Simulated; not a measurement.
Two states of VPtO$_{2}$

```
CELL_PARAMETERS angstrom
5.76781 0.00000 0.00000
0.00000 2.75937 0.00000
-1.85707 0.00000 5.67969
ATOMIC_POSITIONS crystal
O 0.29690 0.50400 0.35610
O 0.70310 0.00400 0.14390
O 0.70310 0.49600 0.64390
O 0.29690 0.99600 0.85610
V 0.50000 0.00000 0.50000
V 0.50000 0.50000 0.00000
Pt 0.00000 0.00000 0.00000
Pt 0.00000 0.50000 0.50000
```

Method: r2SCAN, with U_eff = 1.97 eV on V d (all-electron-ortho-atomic projectors); PAW, plane waves to 500 eV, 4×6×3 Γ-centred mesh, gaussian occupations (width 0.0282 eV), atoms fixed.

State A: V5 down, V6 up (collinear spin). State B: V5 up, V6 up, Pt7 down, Pt8 down (collinear spin).

Which state is lower, and how do they differ?

State A is lower by 4.9 meV an atom at zero smearing. So small a gap isn't resolved on this mesh where a state is a metal.

```csv
state,free energy (meV/atom),largest moment in a small sphere (μB),net moment (μB/cell),gap on mesh (eV),pressure (GPa),largest force (eV/Å)
A,0.0,1.35,0.00,metal,22.8,2.21
B,4.9,1.35,2.67,metal,23.3,2.10
```

Origin: a known structure type with other elements, at an estimated volume, so it need not be a known compound. Caveats: another magnetic order, which this cell may not hold, can open a gap; the k mesh is coarse if the cell is a metal; atoms or cell far from equilibrium.

Timing: of two timed runs behind this (inputs of 8 atoms), the shorter took 2.9 min of wall time and the longer 5.6 min, on one thread of Arm Neoverse V2. Launch command: `dft run input.yaml --threads 1 --pin off --max-ram 2560MiB --backend cpu --events-out ev --progress --plain --runs-dir out`. The hosts were shared with other jobs. The program was a development build.
